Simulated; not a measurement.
Input, command and steps of a relaxation.

```yaml
crystal:
  lattice:
    - [0.0, 3.5502986989, 3.5502986989]
    - [3.5502986989, 0.0, 3.5502986989]
    - [3.5502986989, 3.5502986989, 0.0]
  atoms:
    - { symbol: Pt, position: [0.0, 0.0, 0.0], spin: 0.26 }
    - { symbol: S, position: [0.5, 0.5, 0.5], spin: 0.69 }
    - { symbol: S, position: [0.25, 0.25, 0.25], spin: 0.21 }
    - { symbol: S, position: [0.75, 0.75, 0.75], spin: 0.21 }
basis:
  ecutwfc: 420
kpoints:
  mp_grid: { grid: [4, 4, 4] }
hamiltonian:
  xc: pbe
scf:
  occupations: { method: gaussian, width: 0.1 }
  lower_state_search: "off"
output:
  forces: true
  stress: true
  eigenvalues: true
  populations: true
magnetization:
  spin_polarized: true
relax:
  adjacent_minimum: "off"
  f_tol: 0.04
  max_steps: 70
  cell: { stress_tol: 0.4 }
```

```bash
dft run input.yaml --threads 1 --pin off --max-ram 2560MiB --backend cpu --events-out ev --progress --plain --runs-dir out
```

The calculation used DFT PBE, scalar-relativistic, plane waves, PAW.

Of 6 frames 6 are shown, positions in Å and forces in eV/Å; the SCF threshold varies from step to step. Steps run on the plane waves of an earlier cell, with a Pulay correction in the pressure. The basis is chosen afresh for the last frame, the zero of the energies, and at times for earlier ones too; energy and pressure step there, also at an unchanged geometry.

```xyz
4
Lattice="0.0000 3.5503 3.5503 3.5503 0.0000 3.5503 3.5503 3.5503 0.0000" Properties=species:S:1:pos:R:3:forces:R:3 pbc="T T T" step=1 free_energy_over_end_meV_per_atom=558.82 pressure_GPa=-17.00
Pt    0.0000    0.0000    0.0000    0.0000    0.0000    0.0000
S     3.5503    3.5503    3.5503    0.0000    0.0000    0.0000
S     1.7751    1.7751    1.7751    0.0000    0.0000    0.0000
S     5.3254    5.3254    5.3254    0.0000    0.0000    0.0000
4
Lattice="0.0000 3.3772 3.3772 3.3772 0.0000 3.3772 3.3772 3.3772 0.0000" Properties=species:S:1:pos:R:3:forces:R:3 pbc="T T T" step=2 free_energy_over_end_meV_per_atom=240.42 pressure_GPa=-14.94
Pt    0.0000    0.0000    0.0000    0.0000    0.0000    0.0000
S     3.3772    3.3772    3.3772    0.0000    0.0000    0.0000
S     1.6886    1.6886    1.6886    0.0000    0.0000    0.0000
S     5.0658    5.0658    5.0658    0.0000    0.0000    0.0000
4
Lattice="0.0000 3.2041 3.2041 3.2041 0.0000 3.2041 3.2041 3.2041 0.0000" Properties=species:S:1:pos:R:3:forces:R:3 pbc="T T T" step=3 free_energy_over_end_meV_per_atom=30.49 pressure_GPa=-7.50
Pt    0.0000    0.0000    0.0000    0.0000    0.0000    0.0000
S     3.2041    3.2041    3.2041    0.0000    0.0000    0.0000
S     1.6021    1.6021    1.6021    0.0000    0.0000    0.0000
S     4.8062    4.8062    4.8062    0.0000    0.0000    0.0000
4
Lattice="0.0000 3.0615 3.0615 3.0615 0.0000 3.0615 3.0615 3.0615 0.0000" Properties=species:S:1:pos:R:3:forces:R:3 pbc="T T T" step=4 free_energy_over_end_meV_per_atom=20.32 pressure_GPa=8.16
Pt    0.0000    0.0000    0.0000    0.0000    0.0000    0.0000
S     3.0615    3.0615    3.0615    0.0000    0.0000    0.0000
S     1.5307    1.5307    1.5307    0.0000    0.0000    0.0000
S     4.5922    4.5922    4.5922    0.0000    0.0000    0.0000
4
Lattice="0.0000 3.1226 3.1226 3.1226 0.0000 3.1226 3.1226 3.1226 0.0000" Properties=species:S:1:pos:R:3:forces:R:3 pbc="T T T" step=5 free_energy_over_end_meV_per_atom=-0.65 pressure_GPa=0.00
Pt    0.0000    0.0000    0.0000    0.0000    0.0000    0.0000
S     3.1226    3.1226    3.1226    0.0000    0.0000    0.0000
S     1.5613    1.5613    1.5613    0.0000    0.0000    0.0000
S     4.6839    4.6839    4.6839    0.0000    0.0000    0.0000
4
Lattice="0.0000 3.1226 3.1226 3.1226 0.0000 3.1226 3.1226 3.1226 0.0000" Properties=species:S:1:pos:R:3:forces:R:3 pbc="T T T" step=6 free_energy_over_end_meV_per_atom=0.00 pressure_GPa=-0.01
Pt    0.0000    0.0000    0.0000    0.0000    0.0000    0.0000
S     3.1226    3.1226    3.1226    0.0000    0.0000    0.0000
S     1.5613    1.5613    1.5613    0.0000    0.0000    0.0000
S     4.6839    4.6839    4.6839    0.0000    0.0000    0.0000
```

The start puts this composition into another compound's structure type, which needn't suit it. The cell shrinks from 22.4 to 15.2 Å³ an atom, so the end can be far from any stable crystal. At the end the space group is Fm-3m (tolerance 0.05 Å).

Time: 21 s on 1 thread of Arm Neoverse V2, on a shared host, peak memory 0.34 GiB.

The k mesh is coarse. Spin-orbit coupling is left out, which matters for the bands of heavy elements.